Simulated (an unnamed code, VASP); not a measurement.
**One calculation of GaN, two programs**

```xyz
2
Lattice="3.2385 0.0000 0.0000 -1.6192 2.8046 0.0000 0.0000 0.0000 21.5600" Properties=species:S:1:pos:R:3 pbc="T T T"
Ga    0.0000    1.8697   14.3552
N     1.6192    0.9349   14.3660
```

Alike in both runs: task single point; functional r2SCAN; dispersion rVV10; k mesh 12 × 12 × 1; occupations gaussian, width 0.04 eV; no spin polarisation.

```csv
,VASP,unnamed code
version,VASP 6.6.1,unnamed code
potentials or method,"VASP PAW PBE potentials, release 64 (Ga_d, N)","scalar-relativistic, plane waves, PAW"
plane-wave cutoff (eV),520,500
valence electrons in the cell,18,18
```

```csv
,VASP,unnamed code,unnamed code less VASP
gap on the k mesh at the Fermi level (eV),2.40,2.40,+0.006
least direct gap on the mesh (eV),2.69,2.71,+0.016
rms of the force components (eV/Å),0.025,0.027,+0.0020
```

Atom by atom the forces differ by 0.002 eV/Å (rms over components). The unnamed code warned: «xc_potential_rough_in_thin_density».

Caveats: the PAW data sets were made with another functional, which shifts forces and pressure a little (VASP). r2SCAN opens gaps a little over a GGA but as a rule still falls short of measured ones.

Cost of the runs:

- unnamed code: 18 s of wall time on 2 threads of an Intel Xeon Platinum 8375C (Ice Lake), started by `dft run input.yaml --threads 2 --pin off --max-ram 5120MiB --backend cpu --events-out ev --progress --plain --runs-dir out`.

Each time is that of a single run on a shared host, so it is rough. A run may also have computed things that aren't shown. The unnamed code was a development build. These times show the scale of the cost.
